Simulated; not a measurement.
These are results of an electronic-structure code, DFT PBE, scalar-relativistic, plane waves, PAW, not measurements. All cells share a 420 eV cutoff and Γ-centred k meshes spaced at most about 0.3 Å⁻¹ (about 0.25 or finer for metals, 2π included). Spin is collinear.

Temperature and zero-point effects are left out.

Compare these two cells of Co5Si6Ru, each relaxed at this level.

A. (parallel moments up to 0.5 μB)

```cif
data_structure
_symmetry_space_group_name_H-M 'P4/mmm'
_symmetry_Int_Tables_number 123
_cell_length_a 2.8446
_cell_length_b 2.8446
_cell_length_c 16.5051
_cell_angle_alpha 90.000
_cell_angle_beta 90.000
_cell_angle_gamma 90.000
_cell_volume 133.56
loop_
_atom_site_label
_atom_site_type_symbol
_atom_site_symmetry_multiplicity
_atom_site_Wyckoff_symbol
_atom_site_fract_x
_atom_site_fract_y
_atom_site_fract_z
_atom_site_occupancy
Si1 Si 2 h 0.50000 0.50000 0.74587 1
Si2 Si 2 h 0.50000 0.50000 0.90868 1
Si3 Si 2 h 0.50000 0.50000 0.41801 1
Co1 Co 2 g 0.00000 0.00000 0.66388 1
Co2 Co 2 g 0.00000 0.00000 0.82781 1
Co3 Co 1 b 0.00000 0.00000 0.50000 1
Ru1 Ru 1 a 0.00000 0.00000 0.00000 1
```

B. (parallel moments up to 0.5 μB)

```cif
data_structure
_symmetry_space_group_name_H-M 'P4/mmm'
_symmetry_Int_Tables_number 123
_cell_length_a 4.0017
_cell_length_b 4.0017
_cell_length_c 8.3697
_cell_angle_alpha 90.000
_cell_angle_beta 90.000
_cell_angle_gamma 90.000
_cell_volume 134.03
loop_
_atom_site_label
_atom_site_type_symbol
_atom_site_symmetry_multiplicity
_atom_site_Wyckoff_symbol
_atom_site_fract_x
_atom_site_fract_y
_atom_site_fract_z
_atom_site_occupancy
Si1 Si 4 i 0.00000 0.50000 0.82391 1
Si2 Si 2 e 0.00000 0.50000 0.50000 1
Co1 Co 2 g 0.00000 0.00000 0.66227 1
Co2 Co 2 h 0.50000 0.50000 0.66329 1
Co3 Co 1 a 0.00000 0.00000 0.00000 1
Ru1 Ru 1 c 0.50000 0.50000 0.00000 1
```

**Question.** Which placement of the atoms is lower in energy, and by how much?

**Answer.** A is lower, by 19 meV/atom. The two share one framework of sites and differ in which element sits where. A has space group P4/mmm (No. 123), 11.1 Å³/atom and no gap on its mesh; B has space group P4/mmm (No. 123), 11.2 Å³/atom and no gap. Counting Si atoms around Co and Ru (those within 1.25 times the shortest such distance or 1.15 times the sum of covalent radii, 1.27 where that leaves under three), A and B both have Co 8, Ru 8. In A, around Si on its first site lie 8 Co at 2.42 Å and 6 Si at 2.69–2.84 Å; Co on a site of symmetry 4mm is surrounded by 8 Si at 2.42 Å and 6 Co at 2.70–2.84 Å; Ru has 8 Si at 2.51 Å, 2 Co at 2.84 Å and 4 Ru at 2.84 Å; 4 more sites not described. In B, Si on a site of symmetry 2mm has 6 Co at 2.41–2.49 Å, 2 Ru at 2.49 Å and 6 Si at 2.71–2.95 Å; around Co on a site of symmetry 4mm lie 8 Si at 2.42 Å and 6 Co at 2.72–2.83 Å; Ru is surrounded by 8 Si at 2.49 Å and 6 Co at 2.82–2.83 Å; 3 more sites not described. Both come from invented guesses.

The k mesh leaves some 4 meV/atom of noise in the energy of each metallic cell. The magnetic state reached may not be the lowest. Cells relaxed within their symmetry can be saddle points.
